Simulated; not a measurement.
Theory: DFT PBE, scalar-relativistic, plane waves, PAW. Settings: cutoff 420 eV, Γ-centred meshes spaced at most about 0.3 Å⁻¹, and about 0.25 Å⁻¹ or finer for metals (2π included), Gaussian smearing. No spin polarisation.

Each guess is relaxed in cell and atoms at zero pressure, on a coarse mesh first where it starts far from rest and then on a converged one. The steps can't lower the symmetry of the start, but it can rise. Energies are static (0 K, no zero-point motion).

Two unrelaxed guesses for Be3F2:

Guess 1.

Space group R32:H (No. 155). a = 4.807 Å, b = 4.807 Å, c = 5.780 Å, α = 90.00°, β = 90.00°, γ = 120.00°
```tsv
atom	site	symmetry	x	y	z
Be	9d	.2	0.9134	0.3333	0.3333
F	6c	3.	0.0000	0.0000	0.2579
```

Guess 2.

Space group P6/mmm (No. 191). a = 3.930 Å, b = 3.930 Å, c = 3.862 Å, α = 90.00°, β = 90.00°, γ = 120.00°
```csv
atom,site,symmetry,x,y,z
Be,3f,mmm,0.5000,0.0000,0.0000
F,2e,6mm,0.0000,0.0000,0.2943
```

Task: Do they relax into the same structure? If not, which is lower?

Result: No. Guess 1 ends lower, by 0.40 eV/atom. Guess 1: R32 at 7.7 Å³/atom → R32 at 10.8 Å³/atom; Guess 2: P6/mmm at 10.3 Å³/atom → P6/mmm at 17.6 Å³/atom. Counting F atoms around Be (those within 1.25 times the shortest such distance or 1.15 times the sum of covalent radii; the shortest distance is added where it is long for a bond), the end of guess 1 has Be 2 and the end of guess 2 has Be 4 from 2.3 Å. End of guess 1. Conventional cell: a = 4.530 Å, c = 9.143 Å. Be is surrounded by 2 F at 1.69 Å and 2 Be at 2.11 Å; F has 3 Be at 1.69 Å. End of guess 2. Conventional cell: a = 4.047 Å, c = 6.193 Å. Around Be lie 4 Be at 2.02 Å and 4 F at 2.33 Å; F has 1 F at 2.30 Å and 6 Be at 2.33 Å (long contacts).

Ends held by symmetry can be saddle points. Neither end is the lowest form computed: that has space group P-3m1 (No. 164) and lies 0.52 eV/atom below the better end. Weakly bound directions are ill-defined at this level, which has no dispersion term (R32, P6/mmm), and this can change margins and order among such cells. Some structure types and database cells were kept out of the candidates from the start, so a known form may be missing.
